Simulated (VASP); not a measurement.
# BN: layer in an electric field

BN, sheet, 2 atoms in the cell. LDA; PAW potentials N, B (LDA set).

Vacuum (Å): 10; k-point spacing in the plane (1/Å): 0.25; In-plane mesh in multiples of three: yes; Starting cell: layer relaxed first with the same functional; Layers: 1; Field step (eV/Å): 0.1.

## Input

INCAR.step1:
```
SYSTEM = BN
PREC = Accurate
ENCUT = 525
EDIFF = 1E-7
ISMEAR = 0
SIGMA = 0.02
LREAL = .FALSE.
LASPH = .TRUE.
ALGO = Normal
NELM = 150
LWAVE = .FALSE.
LCHARG = .FALSE.
GGA = CA
KPAR = 4
LDIPOL = .TRUE.
IDIPOL = 3
DIPOL = 0.5 0.5 0.5
AMIN = 0.01
EFIELD = -0.4
```

INCAR.step2, as INCAR.step1 but for:
```
- EFIELD = -0.4
+ EFIELD = -0.2
```

INCAR.step3 changes the same tag again: EFIELD = -0.1.

INCAR.step4, as INCAR.step3 but for:
```
- EFIELD = -0.1
```

INCAR.step5 to INCAR.step7 change the same tag again: EFIELD = 0.1, 0.2, 0.4.

KPOINTS:
```
Automatic mesh
0
Gamma
  12 12 1
  0 0 0
```

POSCAR:
```
BN
1.0
    2.4894083377      0.0000000000      0.0000000000
   -1.2447041689      2.1558908609      0.0000000000
    0.0000000000      0.0000000000     10.0000000000
N B
1 1
Direct
    0.0000000000      0.0000000000      0.5000000000
    0.3333333334      0.6666666666      0.5000000000
```

Commands (each step's output is kept before the next begins):
```
cat potpaw_LDA.64/N/POTCAR potpaw_LDA.64/B/POTCAR > POTCAR
cp INCAR.step1 INCAR
mpirun -np 4 vasp_std > vasp.out
rm WAVECAR CHG
cp INCAR.step2 INCAR
mpirun -np 4 vasp_std > vasp.out
rm WAVECAR CHG
cp INCAR.step3 INCAR
mpirun -np 4 vasp_std > vasp.out
rm WAVECAR CHG
cp INCAR.step4 INCAR
mpirun -np 4 vasp_std > vasp.out
rm WAVECAR CHG
cp INCAR.step5 INCAR
mpirun -np 4 vasp_std > vasp.out
rm WAVECAR CHG
cp INCAR.step6 INCAR
mpirun -np 4 vasp_std > vasp.out
rm WAVECAR CHG
cp INCAR.step7 INCAR
mpirun -np 4 vasp_std > vasp.out
```

## Result

- Polarisability along the normal (Å³ per cell): 0.89
- 4 pi alpha over area (Å): 2.07

Field series:

| EFIELD (eV/Å) | dipole along z (e Å, as printed) | gap on the mesh (eV) |
|---|---|---|
| -0.400 | -0.0246 | 4.493 |
| -0.200 | -0.0123 | 4.599 |
| -0.100 | -0.0062 | 4.599 |
| 0.000 | 0.0000 | 4.599 |
| 0.100 | 0.0062 | 4.599 |
| 0.200 | 0.0123 | 4.599 |
| 0.400 | 0.0246 | 4.493 |

Limits: In strong fields electrons can gather in the vacuum; the last points may hold such a state; the ions are held, so this is the electronic part of the response.

VASP 6.6.1 took 18 s on 4 cores (AMD EPYC 9R45 (Zen 5)), a shared host.
